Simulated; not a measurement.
Input

```yaml
crystal:
  lattice:
    - [2.7486254586, 0.0, 0.0]
    - [-1.3743127293, 2.3803794726, 0.0]
    - [0.0, 0.0, 4.457935464]
  atoms:
    - { symbol: Ir, position: [0.3333333333, 0.6666666667, 0.25] }
    - { symbol: Ir, position: [0.6666666667, 0.3333333333, 0.75] }
hamiltonian:
  xc: pbe
  pseudopotentials:
    kind: paw
    paw:
      Ir: "pseudopotentials/Ir.paw"
basis:
  ecutwfc: 420
  fft_grid_basis: typed
kpoints:
  mp_grid: { grid: [22, 22, 12], shift: [0, 0, 0] }
magnetization:
  spin_polarized: false
scf:
  occupations: { method: fermi_dirac, width: 0.1 }
```

Output

```
Engine: dft, x86_64-unknown-linux-gnu
Pseudopotentials: kind: paw
Pseudopotential: Ir, paw, valence charge 17, recommended cutoff 420 eV (normal) 
Functional definition: PBE
  parameter kappa = 0.804
  parameter beta = 0.06672455060314922
  exchange = pbe_x(kappa = kappa, mu = beta*pi^2/3)
  correlation = pbe_c(beta = beta)
Crystal: 2 atoms, lattice volume = 29.167 Å³
Basis set: ecut = 420 eV, 573 PW (Γ)
Bands: 21, of which v1, the nominal top of the filled ones, is band 17 counted from 1 (16 counted from 0)
Symmetry: 24 space group operations
Space group: P63/mmc (ITA 194), of the structure as read, at distance tolerance 3.1e-5 Å
k-points: 364 of 5808
Non-local potential: Ir, projectors of the file, l = 0: 3, l = 1: 2, l = 2: 2, l = 3: 1
PAW form: soft (Blöchl's): semilocal exchange-correlation on the pseudo side does not see the compensation charge
PAW one-centre angular grid: Ir, 590 points (default); XC on 64 Gauss nodes
Initial density: superposition of atomic densities (neutral atoms: chi_scale 0, normalization atom), corrected by the library's trained network
Initial wavefunctions: pseudopotential atomic-orbital guess
Functional: x = pbe(κ = 0.804, μ = 0.2195149727645171), c = pbe(β = 0.06672455060314922)
SCF iter   1: F=—  HF=-23870.501371 eV  |F-HF|=—  |Δ(HF+E_count)|=         —  Δρ=8.14e-3  dr2=6.21e-3  ethr=1.77e-3  ⟨swp⟩=4.5  Hψ=29178  notcnv=0
SCF iter   2: F=—  HF=-23870.505320 eV  |F-HF|=—  |Δ(HF+E_count)|=   3.95e-3  Δρ=4.81e-3  dr2=2.25e-3  ethr=1.83e-5  ⟨swp⟩=2.1  Hψ=12743  notcnv=0
SCF iter   3: F=—  HF=-23870.506990 eV  |F-HF|=—  |Δ(HF+E_count)|=   1.67e-3  Δρ=2.64e-4  dr2=6.72e-6  ethr=6.62e-6  ⟨swp⟩=2.0  Hψ=10945  notcnv=0
SCF iter   4: F=—  HF=-23870.506997 eV  |F-HF|=—  |Δ(HF+E_count)|=   7.35e-6  Δρ=4.41e-5  dr2=3.56e-7  ethr=1.98e-8  ⟨swp⟩=2.1  Hψ=11611  notcnv=0
iter 5 did not close the SCF: its close was put off for the readings that it lacked (scf_convergence_deferred on its scf_iter line)
SCF iter   5: F=-23870.506997 eV  HF=-23870.506997 eV  |F-HF|=1.00e-8  |Δ(HF+E_count)|=   7.22e-8  Δρ=1.06e-5  dr2=1.80e-8  ethr=1.05e-9  ⟨swp⟩=2.0  Hψ=12577  notcnv=0
SCF iter   6: F=-23870.506997 eV  HF=-23870.506997 eV  |F-HF|=4.37e-11  |Δ(HF+E_count)|=   4.83e-9  Δρ=1.68e-6  dr2=2.06e-10  ethr=5.29e-11  ⟨swp⟩=1.0  Hψ=19947  notcnv=0
SCF 1 converged in 6 iterations: F = -23870.506997 eV  dr2 = 2.06e-10
SCF converged after 6 iterations
Free energy (F): -23870.506997 eV
Harris-Foulkes:  -23870.506997 eV  (|F-HF|=4.37e-11)
Internal energy: -23870.425312 eV  (E = F + TS)
E sigma→0 (E₀):  -23870.466155 eV
Entropy (-TS):   -0.081685 eV (-40.842 meV/atom)
Fermi energy:    24.970283 eV
--- Per-component energies (eV) ---
  E_band       = -192.465596
  E_kinetic    = 1244.760989
  E_local      = -2198.258349  (includes V_loc(G=0)·N_el)
  E_nonlocal   = 145.111641
  E_hartree    = 839.526013
  E_xc         = -535.482503
  E_vxc        = -599.583954  (∫ρ·V_xc dr)
  E_paw        = -18446.676879  (= ΣΔE_a)
  E_vpaw       = -463.547886  (= ΣTr[D̂ρ^β])
  E_aug_tail   = 0.000111  (compensation charges beyond the density's cutoff)
  E_ewald      = -4919.406334
  E_smearing   = -0.081685  (= −TS)
  E_closure    = 0.000000  (closes the sum)
  Σ components = -23870.506997   (vs F -23870.506997, Δ=0.00e0)
```

The run behind this (2 atoms in its input) took 10 s on one thread (processor not recorded). The program was a development build.
